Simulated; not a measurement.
Relaxation: LaVO3

The input file (plane waves):

```yaml
crystal:
  lattice:
    - [4.08470154, 0.0, 0.0]
    - [0.0, 4.08470154, 0.0]
    - [0.0, 0.0, 4.08470154]
  atoms:
    - { symbol: V, position: [0.0, 0.0, 0.0], spin: 2.0 }
    - { symbol: O, position: [0.5, 0.0, 0.0] }
    - { symbol: O, position: [0.0, 0.5, 0.0] }
    - { symbol: O, position: [0.0, 0.0, 0.5] }
    - { symbol: La, position: [0.5, 0.5, 0.5] }
  symmetry: { detect: false, time_reversal: true }
kpoints:
  mp_grid: { grid: [6, 6, 6], shift: [0, 0, 0] }
magnetization:
  spin_polarized: true
scf:
  occupations: { method: gaussian, width: 0.016 }
  lower_state_search: "off"
hamiltonian:
  pseudopotentials: { kind: paw }
  xc: pbe
  hubbard:
    projectors: all-electron-ortho-atomic
    sites: [{ species: V, l: d, u_eff: 6.46 }]
basis:
  ecutwfc: 420
  fft_grid_basis: typed
relax:
  max_steps: 80
output:
  forces: true
  stress: true
  eigenvalues: true
  bader: true
  populations: true
  elf: true
  write_potential: true
  volumetric_format: npy
  dos:
    e_range: [-12, 8]
    de: 0.05
    projected: { site_lists: { La: [La], O: [O], V: [V] } }
  write_density: true
checkpoint:
  read: saved_state
```

Run with:

```bash
dft run input.yaml --threads 2 --pin off --max-ram 4096MiB --backend cpu --events-out ev --progress --plain --runs-dir out
```

Origin of the cell: a known structure type with other elements, at an estimated volume, so it need not be a known compound.

The saved state is a converged single point of the same cell, with its larger moments on V1 up.

The program first moved the atoms by about 0.01 Å at random, to leave a saddle point that the symmetry would hold.

Steps:

```json
{"step": "1", "ΔF (meV/atom)": "0.0", "max force component (eV/Å)": "0.235", "SCF iterations": "6", "step was": "accepted"}
{"step": "2", "ΔF (meV/atom)": "-0.6", "max force component (eV/Å)": "0.194", "SCF iterations": "5", "step was": "accepted"}
{"step": "3", "ΔF (meV/atom)": "-3.7", "max force component (eV/Å)": "0.762", "SCF iterations": "15", "step was": "accepted"}
{"step": "4", "ΔF (meV/atom)": "-2.2", "max force component (eV/Å)": "1.455", "SCF iterations": "18", "step was": "rejected"}
{"step": "5", "ΔF (meV/atom)": "-17.3", "max force component (eV/Å)": "0.718", "SCF iterations": "17", "step was": "accepted"}
{"step": "6", "ΔF (meV/atom)": "-31.5", "max force component (eV/Å)": "0.068", "SCF iterations": "9", "step was": "accepted"}
{"step": "7", "ΔF (meV/atom)": "-31.8", "max force component (eV/Å)": "0.049", "SCF iterations": "15", "step was": "accepted"}
{"step": "8", "ΔF (meV/atom)": "-32.0", "max force component (eV/Å)": "0.039", "SCF iterations": "13", "step was": "accepted"}
{"step": "9", "ΔF (meV/atom)": "-32.0", "max force component (eV/Å)": "0.039", "SCF iterations": "17", "step was": "accepted"}
{"step": "10", "ΔF (meV/atom)": "-32.1", "max force component (eV/Å)": "0.020", "SCF iterations": "16", "step was": "accepted"}
{"step": "11", "ΔF (meV/atom)": "-32.2", "max force component (eV/Å)": "0.010", "SCF iterations": "13", "step was": "accepted"}
{"step": "12", "ΔF (meV/atom)": "-32.2", "max force component (eV/Å)": "0.020", "SCF iterations": "13", "step was": "accepted"}
{"step": "13", "ΔF (meV/atom)": "-32.1", "max force component (eV/Å)": "0.025", "SCF iterations": "7", "step was": "rejected"}
{"step": "14", "ΔF (meV/atom)": "-32.2", "max force component (eV/Å)": "0.014", "SCF iterations": "6", "step was": "accepted"}
{"step": "15", "ΔF (meV/atom)": "-32.2", "max force component (eV/Å)": "0.005", "SCF iterations": "5", "step was": "accepted"}
```

Before:

Space group Pm-3m (No. 221); the run's cell has a = 4.085 Å, b = 4.085 Å, c = 4.085 Å, α = 90.00°, β = 90.00°, γ = 90.00°. Shortest distances: O–V 2.04 Å, O–O 2.89 Å, La–O 2.89 Å, La–V 3.54 Å.

After:

Space group P1 (No. 1); the run's cell has a = 4.085 Å, b = 4.085 Å, c = 4.085 Å, α = 90.00°, β = 90.00°, γ = 90.00°. Shortest distances: O–V 2.00 Å, La–O 2.41 Å, O–O 2.69 Å, La–V 3.25 Å.

```
CELL_PARAMETERS angstrom
4.08470 0.00000 0.00000
0.00000 4.08470 0.00000
0.00000 0.00000 4.08470
ATOMIC_POSITIONS crystal
V 0.00265 0.99714 0.00028
O 0.49608 0.04184 0.99720
O 0.96229 0.50810 0.01206
O 0.99267 0.03423 0.50182
La 0.54771 0.42304 0.49360
```

```yaml
Free_energy_lowered_by: 32.2 meV/atom
Final_pressure: -6.43 GPa
Relaxation_steps_listed: 15
Site_moments_at_the_end_small_spheres_which_read_low: V1 +1.6 μB
Total_moment: 2.00 μB
```

Caveats: no spin-orbit coupling, though heavy elements are present; the SCF threshold is looser than advised for a stress; the magnetic state was chosen at the start cell and may not be the lowest after relaxing; the program displaced the start to leave a saddle point.

Time: 15 min on 2 threads of Intel(R) Xeon(R) Platinum 8488C (Sapphire Rapids), with other jobs on the host, peak memory 0.8 GiB, from a saved density.
